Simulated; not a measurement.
## Single run: TlFeO

input.yaml:

```yaml
crystal:
  lattice:
    - [0.0, 3.17591639, 0.0]
    - [5.64402621, -1.58795769, 0.0]
    - [1.56587298, 0.0, -5.28629939]
  atoms:
    - { symbol: Tl, position: [0.362, 0.724, 0.851] }
    - { symbol: Tl, position: [0.638, 0.276, 0.149] }
    - { symbol: Fe, position: [0.128, 0.256, 0.654] }
    - { symbol: Fe, position: [0.872, 0.744, 0.346] }
    - { symbol: O, position: [0.748, 0.496, 0.76] }
    - { symbol: O, position: [0.252, 0.504, 0.24] }
  symmetry: { tolerance: 0.0003 }
kpoints:
  mp_grid: { grid: [6, 6, 4], shift: [0, 0, 0] }
magnetization:
  spin_polarized: false
scf:
  occupations: { method: cold, width: 0.0415 }
  algorithm: direct_min
hamiltonian:
  pseudopotentials: { kind: paw }
  xc: pbesol
  dispersion: d3bj
basis:
  ecutwfc: 420
output:
  forces: true
  stress: true
  eigenvalues: true
```

Launch command:

```bash
dft run input.yaml --threads 1 --pin off --max-ram 2560MiB --backend cpu --events-out ev --progress --plain --runs-dir out
```

Origin of the cell: a known structure type with other elements, at an estimated volume, so it need not be a known compound.

Output (shortened):

```
Warning: crystal.lattice misses the space group found at crystal.symmetry.tolerance 3.0e-4 in a digit that the deck types, which is why this is a warning: making the lattice exact moves one o […]
Pseudopotentials: kind: paw
Pseudopotential: Tl, paw, valence charge 13, recommended cutoff 420 eV (normal), Tl.paw
Pseudopotential: Fe, paw, valence charge 16, recommended cutoff 420 eV (normal), Fe.paw
Pseudopotential: O, paw, valence charge 6, recommended cutoff 420 eV (normal), O.paw
Functional definition: PBEsol
  exchange = pbesol_x
  correlation = pbesol_c
Crystal: 6 atoms, lattice volume = 94.757 Å³
Basis set: ecut = 420 eV, 1877 PW (Γ), exchange–correlation on 48×80×80 points (8 copies of the dense FFT grid, shifted against one another)
Bands: 42, of which v1, the nominal top of the filled ones, is band 35 counted from 1 (34 counted from 0)
Symmetry: 4 space group operations
Space group: C2/m (ITA 12), of the structure as read, at distance tolerance 1.4e-3 Å
k-points: 47 of 144
[… 9 lines left out …]
Initial density: superposition of atomic densities (neutral atoms: chi_scale 0, normalization atom), corrected by the library's trained network
Functional: x = pbesol(κ = 0.804, μ = 0.123457), c = pbesol(β = 0.046)
SCF iter   1: F=—  HF=-32602.108048 eV  Δρ=2.53e-2  dr2=2.62e-1
SCF iter   2: F=—  HF=-32602.078285 eV  Δρ=1.13e-2  dr2=7.83e-2  defer=10
SCF iter   3: F=—  HF=-32602.055841 eV  Δρ=4.12e-3  dr2=1.15e-2  defer=11
SCF iter   4: F=—  HF=-32602.054517 eV  Δρ=1.09e-3  dr2=5.22e-4  defer=2
SCF iter   5: F=—  HF=-32602.054423 eV  Δρ=4.69e-4  dr2=1.29e-4  defer=1
SCF iter   6: F=—  HF=-32602.054400 eV  Δρ=1.17e-4  dr2=4.75e-6
SCF iter   7: F=—  HF=-32602.054400 eV  Δρ=2.50e-5  dr2=3.72e-7
SCF iter   8: F=—  HF=-32602.054400 eV  Δρ=1.63e-5  dr2=1.24e-7
SCF iter   9: F=—  HF=-32602.054399 eV  Δρ=6.72e-6  dr2=2.30e-8
SCF iter  10: F=—  HF=-32602.044166 eV  Δρ=1.35e-3  dr2=3.84e-4
SCF iter  11: F=—  HF=-32602.044169 eV  S|Δr|=    0.00e0  Δρ=1.37e-3  dr2=4.32e-4
SCF iter  12: F=—  HF=-32602.044086 eV  S|Δr|=    0.00e0  Δρ=2.63e-4  dr2=1.42e-5
SCF iter  13: F=—  HF=-32602.044084 eV  S|Δr|=    0.00e0  Δρ=1.12e-4  dr2=3.58e-6
SCF iter  14: F=—  HF=-32602.044083 eV  S|Δr|=    0.00e0  Δρ=2.52e-5  dr2=4.36e-7
SCF iter  15: F=—  HF=-32602.044083 eV  S|Δr|=    0.00e0  Δρ=3.87e-5  dr2=3.69e-7
SCF iter  16: F=-32602.044083 eV  HF=-32602.044083 eV  S|Δr|=    0.00e0  Δρ=6.41e-6  dr2=2.19e-8
SCF 1 converged in 16 iterations: F = -32602.044083 eV  dr2 = 2.19e-8
SCF converged after 16 iterations
Stability not checked: this state was not tested for a lower state beside it, because cold or Methfessel-Paxton smearing, or corrected tetrahedra, fill the levels in a way that the test cannot read (fill_not_monotonic; […]
Free energy (F): -32602.044083 eV
Harris-Foulkes:  -32602.044083 eV  (|F-HF|=1.03e-8)
Internal energy: -32602.047358 eV  (E = F + TS)
E sigma→0 (E₀):  -32602.045175 eV
Entropy (-TS):   0.003275 eV (0.546 meV/atom)
Fermi energy:    11.959769 eV
--- Per-component energies (eV) ---
  E_band       = -536.978349
  E_kinetic    = 1722.453606
  E_local      = -8001.145455  (includes V_loc(G=0)·N_el)
  E_nonlocal   = 1197.209212
  E_hartree    = 3274.338682
  E_xc         = -828.011826
  E_vxc        = -762.334299  (∫ρ·V_xc dr)
  E_paw        = -23026.973512  (= ΣΔE_a)
  E_vpaw       = -1241.847729  (= ΣTr[D̂ρ^β])
  E_aug_tail   = 0.006242  (compensation charges beyond the density's cutoff)
  E_ewald      = -6938.583253
  E_disp       = -1.846564  (pairwise vdW)
  E_core_change = 0.505509  (= ΣΔE_core)
  E_smearing   = 0.003275  (= −TS)
  Σ components = -32602.044083   (vs F -32602.044083, Δ=0.00e0)
--- Forces (eV/Å), atoms counted from 1 ---
  atom   1  Tl     5.584354     0.000000     2.753117
  atom   2  Tl    -5.584354    -0.000000    -2.753117
  atom   3  Fe     0.020496     0.000000     0.210776
  atom   4  Fe    -0.020496    -0.000000    -0.210776
  atom   5  O     -2.770376    -0.000000     3.705021
  atom   6  O      2.770376     0.000000    -3.705021
  max |Σ_I F_I| component: 0.00e0 eV/Å
--- Stress (GPa, compression-positive) ---
       -0.110945       0.000000       2.961189
        0.000000      -0.662624       0.000000
        2.961181       0.000000       0.288269
  P = ⅓ Tr σ = -0.1618 GPa (-1.618 kbar)
```

Caveats: no spin polarisation, so a magnetic state may lie lower; no spin-orbit coupling, though heavy elements are present; the given cell is far from equilibrium, with atoms too close or a volume far off; the k mesh is coarse if the cell is a metal.

Time: 92 s on 1 thread of Arm Neoverse V1, with other jobs on the host, peak memory 0.71 GiB, from the program's own first density.
